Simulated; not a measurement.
This script for a comparison of enthalpies under pressure of two structures of Si with the DFT code, driven from Python holds a mistake.

The script, `si_transition.py`:
```python
import warnings

import dft as az
import numpy as np
from tabulate import tabulate

params = {
    'k_spacing': 0.15,
    'filling': 'fermi_dirac',
    'width_ev': 0.1,
}


def sc(a_site, a):
    return (
        az.Lattice.cubic(a)
        .space_group(221)
        .atom(a_site, (0, 0, 0))
    )


def hcp(A, a):
    return (
        az.Lattice.from_parameters(a, a, 1.633 * a, alpha=90, beta=90, gamma=120)
        .space_group(194)
        .atom(A, (1 / 3, 2 / 3, 0.25))
    )


def solve(name, crystal, pressure=0.0):
    calc = (
        crystal.calculation()
        .basis(21 * az.Ha)
        .functional(az.Functional.PBE)
        .kpoints(spacing=params['k_spacing'])
        .occupations(params['filling'], width=params['width_ev'])
    )
    calc = calc.relax(force_tolerance=0.02, max_steps=30, cell=True, pressure=pressure)
    return calc.run(threads=1)


def volume_per_atom(outcome):
    return abs(np.linalg.det(outcome.lattice.cell_ang)) / len(outcome.lattice.sites)

warnings.simplefilter('ignore', az.DeckWarning)

phases = {}
phases['sc'] = sc('Si', 2.57)
phases['hcp'] = hcp('Si', 2.79)

pressures = [0, 20, 40, 60]
enthalpy, volume = {name: [] for name in phases}, {name: [] for name in phases}
for p in pressures:
    for name, crystal in phases.items():
        o = solve(name, crystal, pressure=p)
        volume[name].append(volume_per_atom(o))
        enthalpy[name].append(o.report['energy_sigma0_ev'] / len(o.lattice.sites) + p * volume[name][-1])
gap = np.array(enthalpy['hcp']) - np.array(enthalpy['sc'])
rows = [(p, va, vb, 1000 * d) for p, va, vb, d in zip(pressures, volume['sc'], volume['hcp'], gap)]
print(tabulate(rows, headers=['P (GPa)', 'V sc (A^3/atom)', 'V hcp (A^3/atom)', 'H(hcp) - H(sc) (meV/atom)'], floatfmt='.4f', tablefmt='plain'))
crossings = [p0 - g0 * (p1 - p0) / (g1 - g0) for p0, p1, g0, g1 in zip(pressures, pressures[1:], gap, gap[1:]) if g0 * g1 < 0]
print('crossing near', [round(float(p), 1) for p in crossings], 'GPa') if crossings else print('no crossing in this range')
```

```console
$ python si_transition.py
  P (GPa)    V sc (A^3/atom)    V hcp (A^3/atom)    H(hcp) - H(sc) (meV/atom)
        0            16.2429             14.3661                     148.5195
       20            14.0349             12.2251                  -36053.6212
       40            12.7743             11.1185                  -66116.8791
       60            11.8920             10.3690                  -91303.6545
crossing near [0.1] GPa
```

No error stopped it. What is wrong with the input all the same?

The fault: the PV term multiplies GPa by cubic angstrom with no conversion to eV. The change:

```diff
--- before
+++ after
@@ -56,3 +56,3 @@
         volume[name].append(volume_per_atom(o))
-        enthalpy[name].append(o.report['energy_sigma0_ev'] / len(o.lattice.sites) + p * volume[name][-1])
+        enthalpy[name].append(o.report['energy_sigma0_ev'] / len(o.lattice.sites) + p * volume[name][-1] / 160.21766)
 gap = np.array(enthalpy['hcp']) - np.array(enthalpy['sc'])
```

After the fix:

`python si_transition.py` gives:
```text
  P (GPa)    V sc (A^3/atom)    V hcp (A^3/atom)    H(hcp) - H(sc) (meV/atom)
        0            16.2429             14.3661                     148.5195
       20            14.0349             12.2251                     -83.3450
       40            12.7743             11.1185                    -299.4292
       60            11.8920             10.3690                    -497.6049
crossing near [12.8] GPa
```

Total energies depend on the potentials; only differences at equal settings carry meaning. At a fixed pressure a relaxation lowers the enthalpy F + PV, while F alone can rise. Only these two structures are compared, at zero temperature and with their symmetry kept; either may be hypothetical, and another phase may be lower than both. Differences under 10 to 15 meV an atom lie within the error of mesh and functional. The cells are prototypes set up for this calculation and needn't exist. Finished in 2.7 min on 1 thread of Arm Neoverse V2, on a shared host, peak memory 0.52 GiB.
